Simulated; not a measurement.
All numbers below come from DFT PBE, scalar-relativistic, plane waves, PAW. Settings: cutoff 420 eV, Γ-centred meshes spaced at most about 0.3 Å⁻¹, and about 0.25 Å⁻¹ or finer for metals (2π included), Gaussian smearing. No spin polarisation.

Temperature and zero-point effects are left out.

Two relaxed structures of LiSb₇:

A.

```
Li Sb
1.0
     6.67087    0.00000    0.00000
    -3.33544    5.77714    0.00000
     0.00000    0.00000    5.64259
Li Sb
1 7
Direct
  0.00000 0.00000 0.50000
  0.97574 0.48787 0.50000
  0.51213 0.48787 0.50000
  0.51213 0.02426 0.50000
  0.15170 0.30341 0.00000
  0.15170 0.84830 0.00000
  0.69659 0.84830 0.00000
  0.66667 0.33333 0.00000
```

B.

```
Li Sb
1.0
     6.41270    0.00000    0.00000
    -3.20635    5.55356    0.00000
     0.00000    0.00000    6.24456
Li Sb
1 7
Direct
  0.00000 0.00000 0.50000
  0.43641 0.00000 0.75441
  0.00000 0.43641 0.75441
  0.56359 0.56359 0.75441
  0.43641 0.00000 0.24559
  0.00000 0.43641 0.24559
  0.56359 0.56359 0.24559
  0.00000 0.00000 0.00000
```

Question: Which is lower in energy, and by how much?

Answer: B is lower, by 58 meV/atom. A has space group P-6m2 (No. 187), 27.2 Å³/atom and no gap on its mesh; B has space group P-62m (No. 189), 27.8 Å³/atom and no gap. Counting Sb atoms around Li (those within 1.25 times the shortest such distance or 1.15 times the sum of covalent radii; the shortest distance is added where it is long for a bond), A has Li 12 from 3.3 Å and B has Li 8. A holds Sb–Sb units of three or more atoms (shortest 3.04 Å); in B the shortest Sb–Sb distance is 3.07 Å, near bonding range too. Even the lower one lies +0.06 eV/atom against the reference forms of the elements (uncorrected), so neither is stable at this level. Both come from invented guesses.

These runs have no spin–orbit coupling, which can matter for Sb. Cells relaxed within their symmetry can be saddle points.
